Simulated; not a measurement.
The calculation used an electronic-structure code, DFT PBE, scalar-relativistic, plane waves, PAW. Several structures of Al₆W were relaxed, and the powder pattern of one of them was computed from 10° to 70° in 2θ (λ = 1.5406 Å; lines under 1 % are left out).

Cu Kα1 powder pattern (kinematic, no thermal factors).
2θ (°) (relative intensity): 15.75 (100), 22.34 (23), 23.67 (10), 28.56 (56), 31.81 (10), 32.78 (18), 35.68 (32), 40.03 (77), 43.27 (34), 45.60 (27), 48.44 (11), 48.54 (8), 51.26 (10), 51.35 (6), 52.01 (5), 53.97 (5), 54.69 (8), 57.29 (8), 59.12 (4), 59.21 (6), 61.60 (14), 64.67 (13), 66.47 (9), 68.71 (16), 68.79 (4)

Task: Which structure gives it?
A.

```cif
data_structure
_symmetry_space_group_name_H-M 'P4/mmm'
_symmetry_Int_Tables_number 123
_cell_length_a 5.6222
_cell_length_b 5.6222
_cell_length_c 3.7551
_cell_angle_alpha 90.000
_cell_angle_beta 90.000
_cell_angle_gamma 90.000
_cell_volume 118.70
loop_
_atom_site_label
_atom_site_type_symbol
_atom_site_symmetry_multiplicity
_atom_site_Wyckoff_symbol
_atom_site_fract_x
_atom_site_fract_y
_atom_site_fract_z
_atom_site_occupancy
Al1 Al 4 j 0.75767 0.75767 0.00000 1
Al2 Al 2 e 0.50000 0.00000 0.50000 1
W1 W 1 d 0.50000 0.50000 0.50000 1
```

B.

```cif
data_structure
_symmetry_space_group_name_H-M 'R-3:H'
_symmetry_Int_Tables_number 148
_cell_length_a 7.4463
_cell_length_b 7.4463
_cell_length_c 6.9578
_cell_angle_alpha 90.000
_cell_angle_beta 90.000
_cell_angle_gamma 120.000
_cell_volume 334.10
loop_
_atom_site_label
_atom_site_type_symbol
_atom_site_symmetry_multiplicity
_atom_site_Wyckoff_symbol
_atom_site_fract_x
_atom_site_fract_y
_atom_site_fract_z
_atom_site_occupancy
Al1 Al 18 f 0.93764 0.76148 0.32874 1
W1 W 3 a 0.00000 0.00000 0.00000 1
```

C.

```cif
data_structure
_symmetry_space_group_name_H-M 'I4/mmm'
_symmetry_Int_Tables_number 139
_cell_length_a 2.8094
_cell_length_b 2.8094
_cell_length_c 28.5075
_cell_angle_alpha 90.000
_cell_angle_beta 90.000
_cell_angle_gamma 90.000
_cell_volume 225.01
loop_
_atom_site_label
_atom_site_type_symbol
_atom_site_symmetry_multiplicity
_atom_site_Wyckoff_symbol
_atom_site_fract_x
_atom_site_fract_y
_atom_site_fract_z
_atom_site_occupancy
Al1 Al 4 e 0.50000 0.50000 0.35706 1
Al2 Al 4 e 0.00000 0.00000 0.43043 1
Al3 Al 4 e 0.50000 0.50000 0.21481 1
W1 W 2 a 0.00000 0.00000 0.00000 1
```

Result: A. Its strongest line, at 2θ = 15.75°, has d = λ/(2 sin θ) = 5.622 Å and is the (1 0 0) reflection of the conventional P4/mmm cell with a = 5.622 Å, c = 3.755 Å. The others have their strongest lines at 18.7° (B); 38.9° (C).

The cells needn't be stable.
